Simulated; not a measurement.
**hBN-structured YSb**

The computed numbers are results of PBEsol, scalar-relativistic (no spin polarisation) in a plane-wave PAW code at 420 eV, 8×8×6 k-mesh, Gaussian smearing of 0.05 eV; PAW files: the program's generated set soft_2.

```xyz
4
Lattice="5.2158 0.0000 0.0000 -2.6079 4.5170 0.0000 0.0000 0.0000 6.0415" Properties=species:S:1:pos:R:3 pbc="T T T"
Y     0.0000    3.0113    1.5104
Y     2.6079    1.5057    4.5311
Sb    0.0000    3.0113    4.5311
Sb    2.6079    1.5057    1.5104
```

This is a trial structure; measured cells of the compound in the Crystallography Open Database are in space group Fm-3m (rock salt).

The cell above was scaled in volume, and shape and atoms were relaxed at each volume within its symmetry. Energies are counted from the cell above.

Cell and atoms are those of this level's equilibrium.

| V (Å³/atom) | ΔE (meV/atom) | P (GPa) |
| --- | --- | --- |
| 34.16 | 9.2 | 2.2 |
| 34.87 | 2.2 | 1.0 |
| 35.58 | 0.0 | 0.0 |
| 36.30 | 2.1 | -0.9 |
| 37.01 | 8.2 | -1.8 |

Problem. What do the points give for the equilibrium volume, the bulk modulus and its pressure derivative (third-order Birch–Murnaghan)?

Solution. V0 = 35.58 Å³/atom, B0 = 49 GPa, B0′ = 4.2.

B0·V0 = 48.7 GPa × 35.58 Å³ = 10.81 eV/atom sets the scale: near the minimum ΔE ≈ ½ B0 V0 x², with x = V/V0 − 1, and a pressure of 0.5 GPa squeezes the volume by about 1 %. At the ends of the curve: x = −4.0 % predicts 8.6 meV/atom and the run gives 9.2; x = +4.0 % predicts 8.7 meV/atom and the run gives 8.2. The lopsidedness is anharmonic: atoms resist being pushed together more than being pulled apart.

Scalar-relativistic only: spin–orbit splittings of the heavy atoms' levels are missing. The run is a metal.

Wall times with 4 atoms in the input, where recorded: PBEsol fixed-volume relaxation (4 runs), 14 to 17 s each; PBEsol single point, 24 s. They ran on 4 threads (processor not recorded). This isn't a like-for-like benchmark. The program was a development build.
